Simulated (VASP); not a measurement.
Write the native input for VASP 6.6.1 that does the following.

* Task: single point
* Functional: PBE
* Potentials or basis: VASP PAW PBE potentials, release 64 (Pb_d, S)
* Cutoff: 520 eV
* k mesh: 6 × 6 × 6
* Occupations: fermi-dirac, width 0.02 eV
* Spin: no spin polarisation
* Dipole correction: no
* Further INCAR settings: ALGO = Normal; EDIFF = 1e-07; NBANDS = 20

The structure of PbS2 lies in POSCAR:

```
PbS2
1.0
    1.9156248489      1.1059865221      5.4056713763
   -1.9156248489      1.1059865221      5.4056713763
    0.0000000000     -2.2119730443      5.4056713763
Pb S
1 2
Direct
   -0.0012367131     -0.0012367131     -0.0012367131
    0.4378043362      0.4378043362      0.4378043362
    0.2300990436      0.2300990436      0.2300990436
```

The cell was built by a generator and needn't be a form met in nature.

These files were run (other wordings do the same):

INCAR

```
SYSTEM = PbS2
PREC = Accurate
ENCUT = 520
EDIFF = 1E-7
ISMEAR = -1
SIGMA = 0.02
LREAL = .False.
LASPH = .True.
NELM = 100
ALGO = Normal
ISIF = 2
LWAVE = .False.
LCHARG = .False.
GGA = PE
NBANDS = 20
```

KPOINTS

```
regular mesh
0
Gamma
  6 6 6
  0 0 0
```

Potentials or basis: VASP PAW PBE potentials, release 64 (Pb_d, S).

Launch:

```sh
$ cat potpaw_PBE.64/Pb_d/POTCAR potpaw_PBE.64/S/POTCAR > POTCAR
$ mpirun -np 1 vasp_std > vasp.out
```

It gave:

```json
{"Pressure": "2.4 GPa", "Largest force": "0.195 eV/Å", "Band gap on the k mesh": "none (metal or under the smearing width)"}
```

It took 66 s on 1 thread of AMD EPYC 9R45 (Zen 5) (shared host), peak memory 0.28 GiB.
